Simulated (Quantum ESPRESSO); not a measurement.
TePd:

```xyz
2
Lattice="3.6311 0.0000 0.0000 0.0000 3.6311 0.0000 0.0000 0.0000 3.6311" Properties=species:S:1:pos:R:3 pbc="T T T"
Pd    0.0000    0.0000    0.0000
Te    1.8155    1.8155    1.8155
```

Measurements of this composition are mostly on another form, of space group No. 194.

Program: Quantum ESPRESSO 7.5. Alike in all runs: task single point; potentials or basis unnamed-code NC SR PBE; spin collinear, ferromagnetic start; Pd d U = 4 eV; cell as given; k mesh 5 × 5 × 5; cutoff (eV) 1116; smearing gaussian 0.05 eV.

Task: Order these runs on this cell by their pressure, lowest first.
A. level LDA+U; form of the LDA correlation PZ81
B. level PW91+U
C. level PBEsol+U
D. level RPBE+U

Result: A (-16.1 GPa), C (-14.2 GPa), B (-10.0 GPa), D (-8.0 GPa).

Caveats: the potentials were made for another functional, which shifts forces and pressure; the U is typed as a test and isn't derived for this compound.

Wall-clock times with 2 atoms in the input: RPBE+U single point, 21 s; LDA+U single point, 26 s; PBEsol+U single point, 30 s; PW91+U single point, 30 s. They ran on 2 MPI ranks of Intel Xeon at 2.7 GHz. This isn't a like-for-like benchmark. The hosts were shared with other jobs, which can slow a run.
